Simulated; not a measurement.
BaTiO3 with arsenic replacing O: Gradients around a point defect

Defect: arsenic replacing O, cell charge -1, 40 atoms; a supercell of BaTiO3 (cubic perovskite type, Pm-3m) built from a diffraction structure from the COD, with the ions relaxed around the defect (PBE).

```cif
data_structure
_symmetry_space_group_name_H-M 'P 1'
_symmetry_Int_Tables_number 1
_cell_length_a 8.0120
_cell_length_b 8.0120
_cell_length_c 8.0120
_cell_angle_alpha 90.000
_cell_angle_beta 90.000
_cell_angle_gamma 90.000
_cell_volume 514.31
loop_
_atom_site_label
_atom_site_type_symbol
_atom_site_fract_x
_atom_site_fract_y
_atom_site_fract_z
_atom_site_occupancy
Ba1 Ba 0.25000 0.25930 0.25930 1
Ba2 Ba 0.25000 0.25930 0.74070 1
Ba3 Ba 0.25000 0.74070 0.25930 1
Ba4 Ba 0.25000 0.74070 0.74070 1
Ba5 Ba 0.75000 0.25281 0.25281 1
Ba6 Ba 0.75000 0.25281 0.74719 1
Ba7 Ba 0.75000 0.74719 0.25281 1
Ba8 Ba 0.75000 0.74719 0.74719 1
Ti9 Ti 0.97695 0.00000 0.00000 1
Ti10 Ti 0.99645 0.00000 0.50000 1
Ti11 Ti 0.99645 0.50000 0.00000 1
Ti12 Ti 0.99778 0.50000 0.50000 1
Ti13 Ti 0.52305 0.00000 0.00000 1
Ti14 Ti 0.50355 0.00000 0.50000 1
Ti15 Ti 0.50355 0.50000 0.00000 1
Ti16 Ti 0.50222 0.50000 0.50000 1
As17 As 0.25000 0.00000 0.00000 1
O18 O 0.25000 0.00000 0.50000 1
O19 O 0.25000 0.50000 0.00000 1
O20 O 0.25000 0.50000 0.50000 1
O21 O 0.75000 0.00000 0.00000 1
O22 O 0.75000 0.00000 0.50000 1
O23 O 0.75000 0.50000 0.00000 1
O24 O 0.75000 0.50000 0.50000 1
O25 O 0.98495 0.25632 0.00000 1
O26 O 0.99999 0.25272 0.50000 1
O27 O 0.98495 0.74368 0.00000 1
O28 O 0.99999 0.74728 0.50000 1
O29 O 0.51505 0.25632 0.00000 1
O30 O 0.50001 0.25272 0.50000 1
O31 O 0.51505 0.74368 0.00000 1
O32 O 0.50001 0.74728 0.50000 1
O33 O 0.98495 0.00000 0.25632 1
O34 O 0.98495 0.00000 0.74368 1
O35 O 0.99999 0.50000 0.25272 1
O36 O 0.99999 0.50000 0.74728 1
O37 O 0.51505 0.00000 0.25632 1
O38 O 0.51505 0.00000 0.74368 1
O39 O 0.50001 0.50000 0.25272 1
O40 O 0.50001 0.50000 0.74728 1
```

Atom numbers follow the list; atoms alike are taken as one site, whose name carries the number of the first.

The defect sits at fractional position (0.2500, 0.0000, 0.0000).

Method: Kohn–Sham DFT, r2SCAN, plane waves and PAW, scalar-relativistic, 500 eV cutoff, Γ-centred 3×3×3 k-points, Fermi–Dirac smearing 0.01 eV, cell charge -1.

C_Q = eQV_zz/h, which is 24.18 MHz for Q = 1 b and V_zz = 10²¹ V/m²; η = (V_xx − V_yy)/V_zz.

Moments used: Q(75As) = 311.0 mb; Q(47Ti) = 302.0 mb; Q(137Ba) = 236.0 mb; Q(17O) = -25.58 mb.

The last gradient column comes from a run on the pure host: its own cell of 5 atoms at the same lattice, r2SCAN, 8×8×8 k-points, ions relaxed with PBE. Small differences can come from the two k-meshes.

Task: What gradients do the nuclei at and around the defect feel?

Result: The run is not spin-polarised.

| site | atoms alike | distance (Å) | V_zz (10²¹ V/m²) | η | C_Q (MHz) | V_zz (η) in the pure host |
| --- | --- | --- | --- | --- | --- | --- |
| As | 1 | 0.00 | -16.04 | 0.00 | -121 | O 3.00 (0.00) |
| Ti9 | 2 | 2.19 | -11.92 | 0.00 | -87.1 | 0.00 |
| Ba1 | 4 | 2.94 | -4.07 | 0.19 | -23.2 | 0.00 |
| O25 | 8 | 2.95 | 2.58 | 0.64 | -1.60 | 3.00 (0.00) |
| O18 | 2 | 4.01 | 2.97 | 0.45 | -1.84 | 3.00 (0.00) |
| O21 | 1 | 4.01 | -1.56 | 0.00 | 0.966 | 3.00 (0.00) |
| Ti10 | 4 | 4.49 | -3.56 | 0.81 | -26.0 | 0.00 |
| O26 | 8 | 4.92 | 3.03 | 0.35 | -1.87 | 3.00 (0.00) |
| Ba5 | 4 | 4.92 | 2.25 | 0.13 | 12.8 | 0.00 |
| Ti12 | 2 | 6.01 | 1.39 | 0.00 | 10.1 | 0.00 |
| O24 | 1 | 6.94 | 2.98 | 0.00 | -1.84 | 3.00 (0.00) |

The nearest sites are listed, then the nearest (where missing) and the farthest of each element: 11 of 13 sites, with |V_zz| up to 3.77 on the others.

Against the pure host, among the host's own atoms, the gradient tensor moves most on Ti9 at 2.19 Å, by 11.92 along its most changed direction (V_zz from 0.00 to -11.92); on O24, the farthest listed (6.94 Å), it moves by 0.02. On O21 the defect's part outweighs the host's, and V_zz turns sign along the same axis.

The impurity has 2 Ti at 2.19 Å, angle 180°; also 4 Ba at 2.94 Å.

The defect repeats with the cell of 40 atoms, so it feels its images. O18, O21, Ti10, O26, Ba5, Ti12 and O24 lie about as near to a second image as to the first, so V_zz and η there (zeros too) aren't those beside a lone defect. The relaxation keeps the site symmetry 4/mmm of the start, so the impurity can't leave its site, and an angle of 180° at it is imposed, not found; a start off the site could end lower. This high-symmetry form of BaTiO3 is unstable when cold, to polar off-centring of Ti. The symmetry of the cell holds that distortion back, wholly or in part, and it would change the field gradients, the more the larger the distortion. A uniform background compensates the cell's charge. Without spin–orbit coupling (the program notes it for Ba) the gradients can shift by some per cent, and by up to a factor of two as the program warns.

The run took 2.9 min of wall time (2.9 min of CPU time) and 2.2 GiB at its peak, on 1 thread of Arm Neoverse V1 (aarch64; 8 cores open to the job, memory cap 3.0 GiB, no GPU), a shared host with a load of 0.4 a core.
